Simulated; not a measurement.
## Y, dhcp: geometry optimisation

Level of theory: DFT, PBE, plane waves (420 eV) with PAW, scalar-relativistic.

k-point mesh 10×10×3, Fermi-Dirac smearing 0.1 eV, no spin polarisation. Cell and atoms relax.

Starting structure:

```yaml
crystal:
  lattice:
    - [3.600754646, 0.0, 0.0]
    - [-1.800377323, 3.1183449962, 0.0]
    - [0.0, 0.0, 11.7600646738]
  atoms:
    - { symbol: "Y", position: [0.0, 0.0, 0.0] }
    - { symbol: "Y", position: [0.0, 0.0, 0.5] }
    - { symbol: "Y", position: [0.3333333333, 0.6666666667, 0.25] }
    - { symbol: "Y", position: [0.6666666667, 0.3333333333, 0.75] }
hamiltonian:
  xc: pbe
  pseudopotentials:
    kind: paw
    paw:
      "Y": "pseudopotentials/Y.paw"
basis:
  ecutwfc: 420
  fft_grid_basis: typed
kpoints:
  mp_grid: { grid: [10, 10, 3], shift: [0, 0, 0] }
magnetization:
  spin_polarized: false
scf:
  occupations: { method: fermi_dirac, width: 0.1 }
relax:
  max_steps: 60
  f_tol: 0.01
  cell: {}
```

**Question.** The pressure at the start is -0.5 GPa. By how much does the volume change?

**Answer.** From 33.01 to 32.62 Å³ per atom, -1.2 %. The final cell has a = 3.608 Å, c = 11.577 Å (c/a = 3.209).

**Question.** How much energy does the relaxation gain?

**Answer.** 1.8 meV per atom.

Path of the relaxation (the plane waves are chosen anew near the end, which can shift the energy a little):

```csv
step,E − E(final) (meV/atom),V (Å³/atom),P (GPa),max force (eV/Å)
0,1.79,33.012,-0.45,0.000
1,0.05,32.603,0.02,0.000
2,-0.01,32.623,0.00,0.000
3,0.00,32.623,0.00,0.000
```

Time and hardware: the PBE relaxation behind this (4 atoms in its input) took 36 s of wall time on one thread of Intel Xeon Platinum 8259CL (Skylake/Cascade Lake). Launch command: `dft run input.yaml --threads 1 --pin off --max-ram 3584MiB --backend cpu --events-out ev --progress --plain --runs-dir out`. The host was shared, and the program was a development build.
